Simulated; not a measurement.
An input:

```yaml
crystal:
  lattice:
    - [5.4280595776, 0.0, 0.0]
    - [-2.7140297888, 4.7008374874, 0.0]
    - [0.0, 0.0, 3.3991700337]
  atoms:
    - { symbol: Lu, position: [0.0, 0.0, 1.0] }
    - { symbol: Lu, position: [0.3333333333, 0.6666666667, 0.5] }
    - { symbol: Lu, position: [0.6666666667, 0.3333333333, 0.5] }
hamiltonian:
  xc: revpbe
  pseudopotentials:
    kind: paw
    paw:
      Lu: "pseudopotentials/Lu.paw"
basis:
  ecutwfc: 420
  fft_grid_basis: typed
kpoints:
  mp_grid: { grid: [8, 8, 10], shift: [0, 0, 0] }
magnetization:
  spin_polarized: false
scf:
  occupations: { method: fermi_dirac, width: 0.1 }
  lower_state_search: "off"
output:
  stress: true
```

Output

```
Engine: dft, aarch64-unknown-linux-gnu
Pseudopotentials: kind: paw
Pseudopotential: Lu, paw, valence charge 25, recommended cutoff 420 eV (normal) 
Functional definition: revPBE
  parameter kappa = 1.245
  parameter beta = 0.06672455060314922
  exchange = pbe_x(kappa = kappa, mu = beta*pi^2/3)
  correlation = pbe_c(beta = beta)
Crystal: 3 atoms, lattice volume = 86.735 Å³
Basis set: ecut = 420 eV, 1721 PW (Γ)
Bands: 45, of which v1, the nominal top of the filled ones, is band 38 counted from 1 (37 counted from 0)
Symmetry: 24 space group operations
Space group: P6/mmm (ITA 191), of the structure as read, at distance tolerance 4.4e-5 Å
k-points: 60 of 640
Non-local potential: Lu, projectors of the file, l = 0: 3, l = 1: 2, l = 2: 2, l = 3: 3
PAW form: soft (Blöchl's): semilocal exchange-correlation on the pseudo side does not see the compensation charge
PAW frozen core: Lu, regenerated for the run's functional, and the local potential with it (the file was generated under x = pbe(κ = 0.804, μ = 0.2195149727645171), c = pbe(β = 0.06672455060314922))
PAW one-centre angular grid: Lu, 590 points (default); XC on 64 Gauss nodes
Initial density: superposition of atomic densities (neutral atoms: chi_scale 0, normalization atom), corrected by the library's trained network
Initial wavefunctions: pseudopotential atomic-orbital guess
Functional: x = revpbe(κ = 1.245, μ = 0.2195149727645171), c = pbe(β = 0.06672455060314922)
SCF iter   1: F=—  HF=-44223.379291 eV  |F-HF|=—  |Δ(HF+E_count)|=         —  Δρ=3.12e-3  dr2=7.10e-3  ethr=1.77e-3  ⟨swp⟩=6.4  Hψ=10846  notcnv=0
SCF iter   2: F=—  HF=-44223.371519 eV  |F-HF|=—  |Δ(HF+E_count)|=   7.77e-3  Δρ=2.26e-3  dr2=4.17e-3  ethr=9.47e-6  ⟨swp⟩=3.1  Hψ=7290  notcnv=0
SCF iter   3: F=—  HF=-44223.369147 eV  |F-HF|=—  |Δ(HF+E_count)|=   2.37e-3  Δρ=1.71e-3  dr2=2.54e-3  ethr=5.57e-6  ⟨swp⟩=3.1  Hψ=6308  notcnv=0
SCF iter   4: F=—  HF=-44223.369594 eV  |F-HF|=—  |Δ(HF+E_count)|=   4.47e-4  Δρ=5.24e-4  dr2=1.23e-4  ethr=3.38e-6  ⟨swp⟩=2.0  Hψ=4857  notcnv=0
SCF iter   5: F=—  HF=-44223.369322 eV  |F-HF|=—  |Δ(HF+E_count)|=   2.72e-4  Δρ=1.85e-4  dr2=1.40e-5  ethr=1.64e-7  ⟨swp⟩=3.0  Hψ=6514  notcnv=0
SCF iter   6: F=—  HF=-44223.369302 eV  |F-HF|=—  |Δ(HF+E_count)|=   2.01e-5  Δρ=1.43e-4  dr2=1.19e-5  ethr=1.86e-8  ⟨swp⟩=3.1  Hψ=5631  notcnv=0
SCF iter   7: F=—  HF=-44223.369269 eV  |F-HF|=—  |Δ(HF+E_count)|=   3.27e-5  Δρ=3.22e-5  dr2=7.94e-7  ethr=1.58e-8  ⟨swp⟩=3.0  Hψ=6687  notcnv=0
SCF iter   8: F=—  HF=-44223.369265 eV  |F-HF|=—  |Δ(HF+E_count)|=   4.57e-6  Δρ=1.55e-5  dr2=8.90e-8  ethr=1.33e-10  ⟨swp⟩=5.8  Hψ=19877  notcnv=0
SCF iter   9: F=—  HF=-44223.369265 eV  |F-HF|=—  |Δ(HF+E_count)|=   1.84e-7  Δρ=4.29e-6  dr2=1.09e-8  ethr=1.19e-10  ⟨swp⟩=6.0  Hψ=13595  notcnv=0
SCF iter  10: F=-44223.369265 eV  HF=-44223.369265 eV  |F-HF|=2.02e-9  |Δ(HF+E_count)|=   1.42e-7  Δρ=9.97e-7  dr2=6.51e-10  ethr=1.45e-11  ⟨swp⟩=6.5  Hψ=14271  notcnv=0
SCF 1 converged in 10 iterations: F = -44223.369265 eV  dr2 = 6.51e-10
SCF converged after 10 iterations
Free energy (F): -44223.369265 eV
Harris-Foulkes:  -44223.369265 eV  (|F-HF|=2.02e-9)
Internal energy: -44223.202697 eV  (E = F + TS)
E sigma→0 (E₀):  -44223.285981 eV
Entropy (-TS):   -0.166568 eV (-55.523 meV/atom)
Fermi energy:    13.859153 eV
--- Per-component energies (eV) ---
  E_band       = -0.878863
  E_kinetic    = 1254.784339
  E_local      = -20177.586703  (includes V_loc(G=0)·N_el)
  E_nonlocal   = 1727.026795
  E_hartree    = 8455.219060
  E_xc         = -654.693393
  E_vxc        = -773.628385  (∫ρ·V_xc dr)
  E_paw        = -22148.972952  (= ΣΔE_a)
  E_vpaw       = 1058.086843  (= ΣTr[D̂ρ^β])
  E_aug_tail   = 0.000108  (compensation charges beyond the density's cutoff)
  E_ewald      = -12678.635172
  E_core_change = -0.344779  (= ΣΔE_core)
  E_smearing   = -0.166568  (= −TS)
  E_closure    = 0.000000  (closes the sum)
  Σ components = -44223.369265   (vs F -44223.369265, Δ=0.00e0)
--- Stress (GPa, compression-positive) ---
        1.777177       0.000000       0.000000
        0.000000       1.777177       0.000000
        0.000000       0.000000       1.862463
  P = ⅓ Tr σ = 1.8056 GPa (18.056 kbar)
```

The revPBE equation of state behind this (3 atoms in its input) took 11 s of wall time on 2 threads (processor not recorded). The program was a development build.
